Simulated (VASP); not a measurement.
# VASP 6.6.1 run: Mg2Ge

INCAR

```
ENCUT = 520
PREC = Accurate
LCHARG = .FALSE.
LWAVE = .FALSE.
METAGGA = SCAN
IBRION = -1
NSW = 0
NELM = 120
EDIFF = 1E-7
NBANDS = 16
ISMEAR = -1
ISIF = 2
SIGMA = 0.02
LREAL = .FALSE.
LASPH = .TRUE.
```

KPOINTS

```
KPOINTS created by Atomic Simulation Environment
0
Gamma
8 8 8
0 0 0
```

POSCAR

```
Ge Mg
 1.0000000000000000
     0.0295421825000000    3.1808124074999999    3.1808124074999999
     3.1808124074999999    0.0295421825000000    3.1808124074999999
     3.1808124074999999    3.1808124074999999    0.0295421825000000
 Ge  Mg
   1   2
Cartesian
 -0.0000000000000000  0.0000000000000000  0.0000000000000000
  1.5958014203391784  1.5958014203391784  1.5958014203391784
  4.7953655771608208  4.7953655771608208  4.7953655771608208
```

The recommended PBE PAW datasets give the neutral cell 18 valence electrons.

Command

```
mpirun -np 1 vasp_std
```

OSZICAR

```
N       E                     dE             d eps       ncg     rms          rms(c)
DAV:   1     0.691271739947E+02    0.69127E+02   -0.91476E+03  2192   0.194E+03
DAV:   2    -0.197098212718E+02   -0.88837E+02   -0.84782E+02  2312   0.444E+02
DAV:   3    -0.316510177345E+02   -0.11941E+02   -0.11903E+02  2544   0.944E+01
DAV:   4    -0.319996695042E+02   -0.34865E+00   -0.34860E+00  2576   0.166E+01
DAV:   5    -0.320070228417E+02   -0.73533E-02   -0.73532E-02  2624   0.268E+00    0.351E+00
DAV:   6    -0.298156449586E+02    0.21914E+01   -0.15540E+00  2296   0.503E+00    0.135E+00
DAV:   7    -0.299001780934E+02   -0.84533E-01   -0.47077E-01  2080   0.632E+00    0.916E-01
DAV:   8    -0.299375488110E+02   -0.37371E-01   -0.12225E-01  2184   0.338E+00    0.232E-01
DAV:   9    -0.299374907997E+02    0.58011E-04   -0.83632E-03  2632   0.622E-01    0.135E-01
DAV:  10    -0.299379109022E+02   -0.42010E-03   -0.13956E-03  2344   0.393E-01    0.521E-02
DAV:  11    -0.299379104917E+02    0.41052E-06   -0.13314E-04  2680   0.924E-02    0.167E-02
DAV:  12    -0.299378718345E+02    0.38657E-04   -0.49534E-05  2304   0.697E-02    0.309E-03
DAV:  13    -0.299378842683E+02   -0.12434E-04   -0.19666E-06  2608   0.130E-02    0.111E-03
DAV:  14    -0.299378820348E+02    0.22335E-05   -0.30602E-07  2448   0.577E-03    0.165E-04
DAV:  15    -0.299378813779E+02    0.65690E-06   -0.25520E-08  1648   0.203E-03    0.734E-05
DAV:  16    -0.299378811484E+02    0.22951E-06   -0.34435E-09  1344   0.639E-04    0.421E-05
DAV:  17    -0.299378810946E+02    0.53803E-07   -0.60737E-10  1336   0.376E-04
   1 F= -.29937881E+02 E0= -.29937881E+02  d E =-.930900E-06
```

From OUTCAR

```
k-points           NKPTS =     65   k-points in BZ     NKDIM =     65   number of bands    NBANDS=     16

   NELECT =      18.0000    total number of electrons

   dimension x,y,z NGX =    36 NGY =   36 NGZ =   36
   dimension x,y,z NGXF=    72 NGYF=   72 NGZF=   72

  energy-cutoff  :      520.00
  volume of cell :       63.47
      direct lattice vectors                 reciprocal lattice vectors
     0.029542182  3.180812407  3.180812407    -0.159399587  0.157932767  0.157932767
     3.180812407  0.029542182  3.180812407     0.157932767 -0.159399587  0.157932767
     3.180812407  3.180812407  0.029542182     0.157932767  0.157932767 -0.159399587

 k-points in reciprocal lattice and weights: KPOINTS created by Atomic Simulation Env
   0.00000000  0.00000000  0.00000000       0.002
   0.12500000  0.00000000 -0.00000000       0.012
   0.25000000  0.00000000 -0.00000000       0.012
   0.37500000  0.00000000 -0.00000000       0.012
   0.50000000  0.00000000 -0.00000000       0.006
   0.12500000  0.12500000 -0.00000000       0.012
   0.25000000  0.12500000 -0.00000000       0.023
   0.37500000  0.12500000 -0.00000000       0.023
   ...

 E-fermi :   3.7292

 k-point     1 :       0.0000    0.0000    0.0000
  band No.  band energies     occupation
      1     -20.7201      2.00000
      2     -20.7186      2.00000
      3     -20.7186      2.00000
      4     -20.6986      2.00000
      5     -20.6986      2.00000
      6      -6.7326      2.00000
      7       3.4878      1.99999
      8       3.5680      1.99937
      9       3.5680      1.99937
     10       5.1275      0.00000
     11       6.5706      0.00000
     12       6.7370      0.00000
     13       6.7370      0.00000
     14      10.0587      0.00000
     15      10.0587      0.00000
     16      10.8488      0.00000

 k-point     2 :       0.1250    0.0000   -0.0000
  band No.  band energies     occupation
      1     -20.7199      2.00000
      2     -20.7185      2.00000
      3     -20.7184      2.00000
      4     -20.6986      2.00000
      5     -20.6985      2.00000
      6      -6.5928      2.00000
      7       2.2385      2.00000
      8       3.3318      2.00000
      9       3.3972      2.00000
     10       5.6271      0.00000
     11       6.8894      0.00000
     12       7.0285      0.00000
     13       7.3249      0.00000
     14       9.2587      0.00000
     15       9.2986      0.00000
     16      10.8281      0.00000

 k-point     3 :       0.2500    0.0000   -0.0000
  band No.  band energies     occupation
      1     -20.7195      2.00000
      2     -20.7184      2.00000
      3     -20.7180      2.00000
      4     -20.6986      2.00000
      5     -20.6984      2.00000
      6      -6.2013      2.00000
      7       0.4793      2.00000
      8       3.0291      2.00000
      9       3.0811      2.00000
     10       5.3867      0.00000
     11       7.0758      0.00000
     12       7.1600      0.00000
     13       8.8847      0.00000
     14       9.2292      0.00000
     15       9.3419      0.00000
     16      10.2410      0.00000

 ...

  Total        0.1242756      0.1242756      0.1242756     -0.1812750     -0.1812750     -0.1812750
  in kB        3.1372206      3.1372206      3.1372206     -4.5761162     -4.5761162     -4.5761162
  external PRESSURE =       3.1372206 kB  Pullay stress =       0.0000000 kB

 POSITION                                       TOTAL-FORCE (eV/Angst)
 -----------------------------------------------------------------------------------
      0.00000      0.00000      0.00000        -0.000000     -0.000000     -0.000000
      1.59580      1.59580      1.59580         0.000569      0.000569      0.000569
      4.79537      4.79537      4.79537        -0.000569     -0.000569     -0.000569
 -----------------------------------------------------------------------------------
    total drift:                               -0.000000     -0.000000     -0.000000

  FREE ENERGIE OF THE ION-ELECTRON SYSTEM (eV)
  ---------------------------------------------------
  free  energy   TOTEN  =       -29.9378810946 eV

  energy  without entropy=      -29.9378801637  energy(sigma->0) =      -29.93788063
```

It converged. Results: gap between bands v and c on the k mesh 0.33 eV; least direct gap on the k mesh 1.56 eV; pressure 0.3 GPa. Band v is the last that the valence electrons fill when counted band by band, and c is the next.

On sound settings PBE gives a gap of 0.09 eV on its mesh and a pressure of 2.1 GPa for the intended cell.

The run took about 4.4 min on one core of a shared host (Intel Xeon Platinum 8488C) and held 0.25 GiB at most.
